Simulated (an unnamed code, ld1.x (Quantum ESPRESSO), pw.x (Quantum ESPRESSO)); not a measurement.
**rubidium (Rb): does the TM potential hold in the solid?**

```json
{"Element": "Rb", "Generator": "ld1.x (Quantum ESPRESSO) 7.5", "Type": "norm-conserving Troullier–Martins (Kleinman–Bylander form)", "Functional": "PBE", "Relativity": "scalar-relativistic", "Frozen core": "[Kr]", "Valence charge": "1", "Reference configuration": "5s1 5p0", "Partial waves": "5p (bound, empty): rc 4.10 bohr; 4d channel at 0.15 Ry: rc 3.25 bohr; 5s (bound): rc 3.00 bohr", "Local potential": "the s channel", "Core correction": "none"}
```

Crystal test: fcc Rb in pw.x 7.5, no spin, 8³ k-points, Fermi–Dirac smearing 0.01 Ry, cutoffs 35/140 Ry. The reference is all-electron LAPW (unnamed code) with the same functional, mesh and smearing; V0 and B0 come from Birch–Murnaghan fits to the pressures at five volumes. Errors are pseudo minus all-electron; Δ is the rms difference of the E(V) curves that follow from these fits, minima aligned, over ±6 % about the mean V0. Mesh and smearing are coarse, so the numbers serve the comparison and aren't converged zero-temperature values; the lattice is a test structure that the element need not adopt.

| V (Å³/atom) | P all-electron (GPa) | P pseudo (GPa) |
| --- | --- | --- |
| 87.503 | 0.15 | 0.26 |
| 89.805 | 0.07 | 0.18 |
| 92.108 | -0.00 | 0.11 |
| 94.411 | -0.07 | 0.05 |
| 96.713 | -0.12 | -0.01 |

All-electron: a0 = 7.166 Å (V0 = 91.99 Å³/atom), B0 = 2.7 GPa.

Pseudopotential: mean pressure error (GPa): +0.11; a0 (Å): 7.279; a0 error (%): +1.58; B0 error (%): -16.2; Δ (meV/atom): 2.3. This is a poor potential for the solid. The logarithmic derivative shows an extra or strongly shifted pseudo pole above the reference energy (s near 1.38 Ry).

Question: At the middle volume, how do free energy and pressure move when the wave cutoff is lowered (ecutrho kept at four times it)?

Answer:

```
cutoff (Ry)  shift of F (meV/atom)  shift of P (GPa)
         16                   +1.5             -0.01
         21                   +0.9             -0.00
         28                   +0.1             -0.00
```

The run at the middle volume (29 k-points, 6 iterations) took about 7.5 s on one core of a shared host (Neoverse-V1, 32 threads, 247 GiB, load 18).
